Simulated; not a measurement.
# What a trial cell of NaAsF₆ relaxes into

Level of theory: DFT PBE, scalar-relativistic, plane waves, PAW. Cutoff 420 eV, Γ-centred k mesh, Gaussian smearing, no spin polarisation in the final step.

The start puts NaAsF₆ on the sites of a reported TiAgF6 cell (P-1, No. 2), with Na in place of Ti, As in place of Ag, at a guessed volume.

```
Na As F
1.0
     5.14908    0.00000    0.00000
    -2.45503    4.52726    0.00000
    -2.56853   -1.53657    4.80723
Na As F
1 1 6
Direct
  0.00000 0.50000 0.50000
  0.00000 0.00000 0.00000
  0.14340 0.28390 0.72360
  0.85660 0.71610 0.27640
  0.45920 0.85020 0.72770
  0.54080 0.14980 0.27230
  0.86970 0.60710 0.73290
  0.13030 0.39290 0.26710
```

Steps on the 4×4×4 mesh (8 atoms). 12 of 13 steps are shown, and the free energy counts from the last. Trial steps that were taken back and renewals of the plane-wave basis can be among the rows.

```csv
step,ΔF (meV/atom),V (Å³/atom),P (GPa),largest force component (eV/Å)
1,1139.7,14.01,-3.22,4.479
2,490.6,12.87,-4.91,3.901
3,94.7,12.27,6.62,1.217
4,25.2,12.81,5.18,0.161
5,6.9,13.75,1.29,0.084
6,7.2,14.70,-0.56,0.058
8,5.9,14.70,0.04,0.005
9,1.8,14.70,0.56,0.005
10,2.3,15.02,0.19,0.006
11,0.7,15.02,0.29,0.005
12,1.5,15.34,-0.01,0.017
13,0.0,15.34,0.05,0.016
```

The cell was then made exact in the group found at 0.06 Å. A final relaxation ran on a 6×6×6 mesh. The relaxed crystal, R-3 (No. 148):

Space group R-3:H (No. 148). a = 5.527 Å, b = 5.527 Å, c = 14.311 Å, α = 90.00°, β = 90.00°, γ = 120.00°
```json
{"atom": "Na", "site": "3b", "symmetry": "-3.", "x": "0.3333", "y": "0.6667", "z": "0.1667"}
{"atom": "As", "site": "3a", "symmetry": "-3.", "x": "0.0000", "y": "0.0000", "z": "0.0000"}
{"atom": "F", "site": "18f", "symmetry": "1", "x": "0.7193", "y": "0.7651", "z": "0.0712"}
```

For NaAsF₆, the volume per atom is 15.78 Å³. The density is 2.79 g/cm³, the energy over the elements is -2.371 eV/atom and the gap on the 6×6×6 mesh is 5.27 eV.

Formation energies are uncorrected and refer to the elements' standard structures at the same level (F₂ as a molecule).

The final run used a 6×6×6 mesh on its 8-atom cell and 0.02 eV smearing.

A structure relaxed within its symmetry needn't be a true minimum.

Cost: 3 runs of about 4.9 core-minutes in all, on Arm Neoverse V1 (shared hosts).